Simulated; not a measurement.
An input:

```yaml
crystal:
  lattice:
    - [3.1107305543, 0.0, 0.0]
    - [-1.5553652771, 2.6939716843, 0.0]
    - [0.0, 0.0, 9.9013779961]
  atoms:
    - { symbol: Cd, position: [1.0, 0.0, 0.0] }
    - { symbol: Cd, position: [1.0, 1.0, 0.5] }
    - { symbol: Cd, position: [0.3333333333, 0.6666666667, 0.25] }
    - { symbol: Cd, position: [0.6666666667, 0.3333333333, 0.75] }
hamiltonian:
  xc: r2scan
  pseudopotentials:
    kind: paw
    paw:
      Cd: "pseudopotentials/Cd.paw"
basis:
  ecutwfc: 500
  fft_grid_basis: typed
kpoints:
  mp_grid: { grid: [13, 13, 4], shift: [0, 0, 0] }
magnetization:
  spin_polarized: false
scf:
  occupations: { method: fermi_dirac, width: 0.1 }
  lower_state_search: "off"
output:
  stress: true
```

Terminal output

```
Engine: dft, x86_64-unknown-linux-gnu
Pseudopotentials: kind: paw
Pseudopotential: Cd, paw, valence charge 20, recommended cutoff 500 eV (meta_gga) 
Functional definition: r2SCAN
  parameter k0 = 0.174
  parameter k1 = 0.065
  parameter a1 = 4.9479
  exchange = r2scan_x(k0 = k0, k1 = k1, a1 = a1)
  correlation = r2scan_c
Crystal: 4 atoms, lattice volume = 82.976 Å³
Basis set: ecut = 500 eV, 2125 PW (Γ), exchange–correlation on 96×96×300 points (64 copies of the dense FFT grid, shifted against one another)
Bands: 46, of which v1, the nominal top of the filled ones, is band 40 counted from 1 (39 counted from 0)
Symmetry: 24 space group operations
Space group: P63/mmc (ITA 194), of the structure as read, at distance tolerance 4.4e-5 Å
k-points: 63 of 676
Non-local potential: Cd, projectors of the file, l = 0: 3, l = 1: 2, l = 2: 2, l = 3: 1
PAW form: soft (Blöchl's): semilocal exchange-correlation on the pseudo side does not see the compensation charge
PAW frozen core: Cd, regenerated for the run's functional (the file was generated under x = pbe(κ = 0.804, μ = 0.2195149727645171), c = pbe(β = 0.06672455060314922))
PAW one-centre angular grid: Cd, 590 points (default); XC on 160 Gauss nodes
Initial density: superposition of atomic densities (neutral atoms: chi_scale 0, normalization atom), corrected by the library's trained network
Initial wavefunctions: pseudopotential atomic-orbital guess
Functional: x = r2scan, c = r2scan; τ floored in thin density (d = 2e-4 eV/Å³)
SCF iter   1: F=-33072.579435 eV  HF=-33072.576707 eV  |F-HF|=2.73e-3  |Δ(HF+E_count)|=         —  Δρ=6.47e-3  dr2=2.07e-2  dr2_τ=2.51e-2  ethr=1.77e-3  ⟨swp⟩=6.2  Hψ=9872  notcnv=0  defer=11
SCF iter   2: F=-33072.584771 eV  HF=-33072.587309 eV  |F-HF|=2.54e-3  |Δ(HF+E_count)|=   1.06e-2  Δρ=3.84e-3  dr2=7.54e-3  dr2_τ=9.84e-4  ethr=2.59e-5  ⟨swp⟩=2.0  Hψ=4073  notcnv=0  defer=22
SCF iter   3: F=-33072.586706 eV  HF=-33072.586619 eV  |F-HF|=8.66e-5  |Δ(HF+E_count)|=   6.89e-4  Δρ=5.44e-4  dr2=2.87e-4  dr2_τ=1.57e-5  ethr=9.42e-6  ⟨swp⟩=2.0  Hψ=4644  notcnv=0  defer=22
SCF iter   4: F=-33072.586777 eV  HF=-33072.586786 eV  |F-HF|=8.78e-6  |Δ(HF+E_count)|=   1.67e-4  Δρ=1.77e-4  dr2=6.45e-5  dr2_τ=5.49e-7  ethr=3.59e-7  ⟨swp⟩=2.4  Hψ=4916  notcnv=0  defer=22
SCF iter   5: F=-33072.586791 eV  HF=-33072.586792 eV  |F-HF|=1.40e-6  |Δ(HF+E_count)|=   6.07e-6  Δρ=8.28e-5  dr2=1.23e-5  dr2_τ=1.61e-7  ethr=8.06e-8  ⟨swp⟩=2.0  Hψ=4309  notcnv=0  defer=22
SCF iter   6: F=-33072.586796 eV  HF=-33072.586795 eV  |F-HF|=7.86e-7  |Δ(HF+E_count)|=   2.97e-6  Δρ=4.51e-5  dr2=1.44e-6  dr2_τ=5.77e-8  ethr=1.54e-8  ⟨swp⟩=2.0  Hψ=4401  notcnv=0  defer=22
SCF iter   7: F=-33072.586796 eV  HF=-33072.586796 eV  |F-HF|=1.93e-7  |Δ(HF+E_count)|=   1.38e-6  Δρ=1.01e-5  dr2=1.03e-7  dr2_τ=3.33e-9  ethr=1.79e-9  ⟨swp⟩=2.0  Hψ=4729  notcnv=0  defer=22
SCF iter   8: F=-33072.586797 eV  HF=-33072.586797 eV  |F-HF|=3.02e-8  |Δ(HF+E_count)|=   2.53e-7  Δρ=3.94e-6  dr2=1.19e-8  dr2_τ=4.18e-10  ethr=1.25e-10  ⟨swp⟩=4.0  Hψ=8785  notcnv=0
SCF 1 converged in 8 iterations: F = -33072.586797 eV  dr2 = 1.19e-8
SCF converged after 8 iterations
Free energy (F): -33072.586797 eV
Harris-Foulkes:  -33072.586797 eV  (|F-HF|=3.02e-8)
Internal energy: -33072.533519 eV  (E = F + TS)
E sigma→0 (E₀):  -33072.560158 eV
Entropy (-TS):   -0.053277 eV (-13.319 meV/atom)
Fermi energy:    15.575966 eV
--- Per-component energies (eV) ---
  E_band       = -1618.183999
  E_kinetic    = 2023.381401
  E_local      = -11426.123086  (includes V_loc(G=0)·N_el)
  E_nonlocal   = 131.117620
  E_hartree    = 5403.127809
  E_xc         = -676.619647
  E_vxc        = -989.743749  (∫ρ·V_xc dr)
  E_paw        = -16417.286750  (= ΣΔE_a)
  E_vpaw       = -2233.537581  (= ΣTr[D̂ρ^β])
  E_aug_tail   = 0.000022  (compensation charges beyond the density's cutoff)
  E_vtau       = 70.464763  (kinetic-family band-sum trace: ∫τ·v_τ [+ j·A + Jᵃ·Aᵃ] dr)
  E_ewald      = -12107.871804
  E_core_change = -2.259083  (= ΣΔE_core)
  E_smearing   = -0.053277  (= −TS)
  E_closure    = -0.000000  (closes the sum)
  Σ components = -33072.586797   (vs F -33072.586797, Δ=0.00e0)
--- Stress (GPa, compression-positive) ---
        2.524059      -0.000000       0.000000
       -0.000000       2.524059      -0.000000
        0.000000      -0.000000       2.708817
  P = ⅓ Tr σ = 2.5856 GPa (25.856 kbar)
```

Launched by

```sh
dft run input.yaml --threads 1 --pin off --max-ram 3584MiB --backend cpu --events-out ev --progress --plain --runs-dir out
```

On 1 thread of Intel(R) Xeon(R) Platinum 8259CL CPU @ 2.50GHz (Skylake/Cascade Lake) (shared host) this took about 33 s of wall time and 33 s of CPU time.
